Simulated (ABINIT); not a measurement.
VAs:

```xyz
2
Lattice="3.0681 0.0000 0.0000 0.0000 3.0681 0.0000 0.0000 0.0000 3.0681" Properties=species:S:1:pos:R:3 pbc="T T T"
V     0.0000    0.0000    0.0000
As    1.5341    1.5341    1.5341
```

The cell was built by a generator and needn't be a form met in nature.

- Program: ABINIT 10.8.3 (patched build)
- Task: single point
- Functional: PBE
- Potentials or basis: JTH PAW PBE v2.0
- Cutoff: 408 eV
- k mesh: 9 × 9 × 9
- Occupations: fermi-dirac, width 0.05 eV
- Spin: collinear spin, ferromagnetic start
- Starting moments: [2.0, 0.0] μB

On this cell: pressure 0.3 GPa; largest force zero by symmetry; net moment 0.00 μB per cell; band gap on the k mesh none (metal or under the smearing width).

The same run follows on a disturbed copy (atoms moved at random, drawn with an rms of 0.05 Å):

```xyz
2
Lattice="3.0681 0.0000 0.0000 0.0000 3.0681 0.0000 0.0000 0.0000 3.0681" Properties=species:S:1:pos:R:3 pbc="T T T"
V     0.0289   -0.0084   -0.0060
As    1.5515    1.5280    1.5611
```

What does the disturbed cell give?

The energy (extrapolated to zero smearing) moves by +1.0 meV/atom; pressure 0.4 GPa; largest force 0.123 eV/Å; net moment 0.00 μB per cell; band gap on the k mesh none (metal or under the smearing width).

Forces in eV/Å, atoms in the order of the input:
```
V   -0.043  0.009  0.115
As   0.043 -0.009 -0.115
```

Stress tensor (GPa, compression positive):
```
 0.42  0.00 -0.08
 0.00  0.42  0.02
-0.08  0.02  0.36
```

Time and hardware: of two timed runs behind this (PBE single point; inputs of 2 atoms), the shorter took 35 s of wall time and the longer 4.9 min, on one thread of Arm Neoverse V2. Launch command: `abinit run.abi > log 2>&1`. The hosts were shared, so the times are rough.
